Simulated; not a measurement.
**CdBr2 (fluorite): zone-centre phonons and dielectric response**

Perturbation theory with PBEsol on the PBEsol cell, ground state and force constants on a 6×6×6 mesh. No spin polarisation and no zero-point or thermal motion; the cell was built from a prototype and may be hypothetical.

The symmetry is Fm-3m (No. 225, cubic); conventional cell a = 6.863 Å, 26.94 Å³ an atom. Cd has 8 Br at 2.97 Å; Br has 4 Cd at 2.97 Å.

```cif
data_structure
_symmetry_space_group_name_H-M 'P 1'
_symmetry_Int_Tables_number 1
_cell_length_a 4.8529
_cell_length_b 4.8529
_cell_length_c 4.8529
_cell_angle_alpha 60.000
_cell_angle_beta 60.000
_cell_angle_gamma 60.000
_cell_volume 80.81
loop_
_atom_site_label
_atom_site_type_symbol
_atom_site_fract_x
_atom_site_fract_y
_atom_site_fract_z
_atom_site_occupancy
Cd1 Cd 0.00000 0.00000 0.00000 1
Br1 Br 0.25000 0.25000 0.25000 1
Br2 Br 0.75000 0.75000 0.75000 1
```

Optical modes without the longitudinal term:
```
ω (cm⁻¹)  degeneracy  IR intensity, summed over the level ((D/Å)²/amu)
      56           3                                              9.88
     119           3                                              0.00
```

The zone-centre optical frequencies run from 56 to 119 cm⁻¹, none imaginary (the rest of the zone wasn't tested). With the long-range field the highest mode reaches 133 cm⁻¹. By the program's warning the force constants, and with them frequencies and ε⁰, aren't converged on this mesh. Of the real levels 1 is infrared active, the strongest at 56 cm⁻¹.

The electronic dielectric tensor ε∞ is 5.99 in all directions. With the ions relaxed, ε⁰ is 34.2 in all directions. Born charges, averaged over directions: Cd +3.07, Br -1.53 e.

With one polar mode in a cubic crystal the Lyddane-Sachs-Teller relation applies: (ω_LO/ω_TO)² = (132.6/55.5)² = 5.703, and ε⁰/ε∞ = 34.186/5.995 = 5.703. The refractive index √ε∞ is 2.45.

For comparison, on the r2SCAN cell the mean ε∞ is 4.96 with r2SCAN (ground state on 6×6×6; least gap 0.93 eV in its run on 6×6×6 and the special points), 5.88 with PBE (ground state on 6×6×6; least gap 0.31 eV in its run on 6×6×6 and the special points).

The runs are scalar-relativistic, without spin-orbit coupling.

Run times: 8 timed runs behind this needed 1.9 to 81 s of wall time each (median 6.3 s), on 2 threads of Arm Neoverse V2. For example: PBE band structure (3 atoms), 1.9 s; r2SCAN single point (3 atoms), 3.2 s; PBEsol relaxation (3 atoms), 3.6 s; PBE relaxation (3 atoms), 5.2 s; r2SCAN relaxation (3 atoms), 7.5 s; PBEsol phonon run, 38 s. Launch command: `dft run input.yaml --threads 2 --pin off --max-ram 2211MiB --backend cpu --events-out ev --progress --plain --runs-dir out`. Each time covers all that its run computed. The hosts were shared, and the program was a development build.
